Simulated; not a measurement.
The elements of this relaxed trial crystal are hidden behind letters.

```
lattice vectors (Å)
   8.4415    0.0000    0.0000
  -4.2207    7.3105    0.0000
   0.0000    0.0000    3.5699
fractional positions
X 0.3333 0.6667 0.7500
X 0.6667 0.3333 0.2500
Z 0.2033 0.4066 0.2500
Z 0.5934 0.7967 0.2500
Z 0.2033 0.7967 0.2500
Z 0.7967 0.5934 0.7500
Z 0.4066 0.2033 0.7500
Z 0.7967 0.2033 0.7500
```

Method: DFT PBE, scalar-relativistic, plane waves, PAW. Settings of the last relaxation (8-atom cell): 420 eV, 6×6×10 k points, Gaussian smearing of 0.10 eV, no spin polarisation.

* Space group: P6_3/mmc (No. 194)
* Conventional cell: a = 8.441 Å, c = 3.570 Å
* Volume per atom: 27.54 Å³
* Density: 5.91 g/cm³
* Formation energy: +0.23 eV/atom
* Gap on the 6×6×10 mesh of the 8-atom cell: 0 eV (a metal)

Energies are uncorrected and count from the elements' standard states at the same level.

**Question.** X is an s-block element of period 2 and Z is a p-block element of period 5. Which elements are they?

**Answer.** X = Be, Z = Te, so the formula is BeTe3. Density times volume gives a mean mass of 5.91 × 27.54/1.6605 = 98.0 u per atom, and this set has 98.0 u. Among the elements that the hints allow, noble gases aside, only these give it. Be is surrounded by 6 Te at 2.61 Å; Te has 2 Be at 2.61 Å.

Spin–orbit coupling, which can matter for Te, is left out. A structure relaxed within its symmetry needn't be a true minimum. Another cell of BeTe3 relaxed alike, in P-6m2, lies 45 meV/atom lower, so this cell isn't the stable form at this level.

Wall times, where recorded: PBE single point (8 atoms), 7.9 s; PBE cell relaxation (4 runs, 4 to 8 atoms), 65 s to 6.8 min each. They ran on one thread of Arm Neoverse V2. Launch command: `dft run input.yaml --threads 1 --pin off --max-ram 2560MiB --backend cpu --events-out ev --progress --plain --runs-dir out`. This isn't a like-for-like benchmark. The hosts were shared with other jobs. The program was a development build.
